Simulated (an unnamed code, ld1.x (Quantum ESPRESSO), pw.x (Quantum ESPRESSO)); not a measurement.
**zirconium: does the RRKJ potential hold in the solid?**

zirconium, norm-conserving RRKJ (Kleinman–Bylander form), made with ld1.x (Quantum ESPRESSO) 7.5 (PBEsol, scalar-relativistic). Core [Kr], reference 4d2 5s2 5p0. Waves: 5p (bound, empty): rc 3.65 bohr; 4d (bound): rc 2.40 bohr; 5s (bound): rc 2.35 bohr. Local part: the s channel. Core correction: a·sin(br)/r model core, default radius (core density twice the valence density).

Atomic tests: cutoffs needed: 21 Ry and 30 Ry (the cutoffs (Ry, on a coarse ladder) from which the occupation-weighted sum of valence levels, in a spherical-Bessel basis at the reference potential, stays within 10 and 1 mRy of its value at 400 Ry); ghost test: no extra level below or beside the all-electron valence levels (p, d, s, f tested) (spherical-Bessel basis up to 400 Ry, 20 bohr box); largest excitation error: -335 meV (all-electron minus pseudo) for 4d1 5s0 5p0, out of 7 test configurations.

Crystal test: bcc Zr in pw.x 7.5, no spin, 13³ k-points, Fermi–Dirac smearing 0.01 Ry, cutoffs 50/200 Ry. The reference is all-electron LAPW (unnamed code) with the same functional, mesh and smearing; V0 and B0 come from Birch–Murnaghan fits to the pressures at five volumes. Errors are pseudo minus all-electron; Δ is the rms difference of the E(V) curves that follow from these fits, minima aligned, over ±6 % about the mean V0. Mesh and smearing are coarse, so the numbers serve the comparison and aren't converged zero-temperature values; the lattice is a test structure that the element need not adopt.

All-electron: a0 = 3.529 Å (V0 = 21.97 Å³/atom), B0 = 92.2 GPa.

**Question.** How far does the potential miss the all-electron equation of state?

**Answer.** mean pressure error (GPa): +2.85; a0 (Å): 3.563; a0 error (%): +0.97; B0 error (%): +4.7; Δ (meV/atom): 13.5. The largest radius (3.65 bohr) exceeds half the bond length (2.90 bohr), so the spheres overlap, which is one possible source of error among others. This is a poor potential for the solid. The logarithmic derivative shows an extra or strongly shifted pseudo pole above the reference energy (s near 1.52 Ry).

```json
{"V (Å³/atom)": "21.067", "P all-electron (GPa)": "4.13", "P pseudo (GPa)": "7.71"}
{"V (Å³/atom)": "21.622", "P all-electron (GPa)": "1.50", "P pseudo (GPa)": "4.67"}
{"V (Å³/atom)": "22.176", "P all-electron (GPa)": "-0.86", "P pseudo (GPa)": "1.95"}
{"V (Å³/atom)": "22.730", "P all-electron (GPa)": "-2.98", "P pseudo (GPa)": "-0.49"}
{"V (Å³/atom)": "23.285", "P all-electron (GPa)": "-4.88", "P pseudo (GPa)": "-2.69"}
```

**Question.** At the middle volume, how do free energy and pressure move when the wave cutoff is lowered (ecutrho kept at four times it)?

**Answer.**

| cutoff (Ry) | shift of F (meV/atom) | shift of P (GPa) |
| --- | --- | --- |
| 22 | +82.1 | -3.89 |
| 30 | +7.0 | +0.09 |
| 40 | +1.5 | -0.05 |

The run at the middle volume (84 k-points, 7 iterations) took about 8.8 s on one core of a shared host (Neoverse-V1, 32 threads, 247 GiB, load 26).
